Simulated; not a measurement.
The calculation used DFT PBE, scalar-relativistic, plane waves, PAW. Cutoff 420 eV, Γ-centred meshes of about 0.25 Å⁻¹ or finer for metals and 0.3 Å⁻¹ for insulators (2π included), Gaussian smearing. Collinear spin where magnetic atoms keep a moment.

These are static total energies at zero pressure.

Two relaxed structures of InNiSnSe:

A. (no moments)

```xyz
4
Lattice="4.0275 0.0000 0.0000 0.0000 4.0275 0.0000 0.0000 0.0000 5.5592" Properties=species:S:1:pos:R:3 pbc="T T T"
In    2.0137    2.0137    2.7796
Ni    0.0000    0.0000    2.7796
Sn    0.0000    0.0000    0.0000
Se    2.0137    2.0137    0.0000
```

B. (no moments)

```xyz
4
Lattice="3.9287 0.0000 0.0000 0.0000 3.9287 0.0000 0.0000 0.0000 5.7324" Properties=species:S:1:pos:R:3 pbc="T T T"
In    0.0000    0.0000    0.0000
Ni    1.9644    1.9644    2.8662
Sn    0.0000    0.0000    2.8662
Se    1.9644    1.9644    0.0000
```

Question: Which placement of the atoms is lower in energy, and by how much?

Answer: A is lower, by 31 meV/atom. The two share one framework of sites and differ in which element sits where. A has space group P4/mmm (No. 123), 22.5 Å³/atom and no gap on its mesh; B has space group P4/mmm (No. 123), 22.1 Å³/atom and no gap. Counting In, Ni or Sn atoms around Se (for each partner element, those within 1.25 times its shortest distance or 1.15 times the sum of covalent radii, where it is the nearest in units of that sum or under 1.3), A and B both have Se 6. Even the lower one lies +0.05 eV/atom against the reference forms of the elements (uncorrected), so neither is stable at this level. Both come from trial cells of a structure search, whose lowest cell (P2_1/m, 22.3 Å³/atom) lies 147 meV/atom below the lower of the two.

No Hubbard U is applied to the 3d shell of Ni. Trial moments fell under 0.15 μB along the way in P4/mmm; another start might hold them. Cells relaxed within their symmetry can be saddle points.

Timing: 5 of the runs behind this (PBE cell relaxation; inputs of 4 to 8 atoms) took 79 s to 11 min of wall time each (median 5.5 min), on 1 to 4 threads of Intel Xeon at 2.5 GHz (Skylake/Cascade Lake). Launch command of the longest: `dft run input.yaml --threads 1 --pin off --max-ram 2560MiB --backend cpu --events-out ev --progress --plain --runs-dir out`. The hosts were shared, so the times are rough. The program was a development build.
